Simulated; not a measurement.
All numbers below come from an electronic-structure code, DFT PBE, scalar-relativistic, plane waves, PAW. All cells share a 420 eV cutoff and Γ-centred k meshes spaced at most about 0.3 Å⁻¹ (about 0.25 or finer for metals, 2π included). No spin polarisation.

Temperature and zero-point effects are left out.

Problem. Order these relaxed structures of ZrTa2N4 by energy, lowest first, with the energy over the lowest of them.
A.

```
Zr Ta N
1.0
     5.27998    0.00000    0.00000
     0.00000    3.12599    0.00000
    -1.66712    0.00000    5.22732
Zr Ta N
1 2 4
Cartesian
  0.0000 0.0000 0.0000
  1.8064 0.0000 2.6137
  -0.8336 1.5630 2.6137
  0.0191 0.0000 3.7528
  2.6962 1.5630 3.8630
  3.5937 0.0000 1.4745
  0.9167 1.5630 1.3643
```

B.

```
Zr Ta N
1.0
     5.83489   -1.56966    0.00000
     5.83489    1.56966    0.00000
    -2.38551    0.00000    4.76267
Zr Ta N
1 2 4
Direct
  0.00000 0.00000 0.00000
  0.28003 0.28003 0.27945
  0.71997 0.71997 0.72055
  0.86472 0.86472 0.54599
  0.13528 0.13528 0.45401
  0.35811 0.35811 0.99909
  0.64189 0.64189 0.00091
```

Solution. A (0 meV/atom), B (74 meV/atom). Forms: A P2/m; B C2/m. Counting N atoms around Ta and Zr (those within 1.25 times the shortest such distance or 1.15 times the sum of covalent radii, 1.27 where that leaves under three; a plus sign parts nearer from farther groups): A has Zr 6, Ta 6; B has Zr 6, Ta 3+3. Both come from invented guesses.

These runs have no spin–orbit coupling, which can matter for Ta. Cells relaxed within their symmetry can be saddle points. Some structure types and database cells were kept out of the candidates from the start, so a known form may be missing.
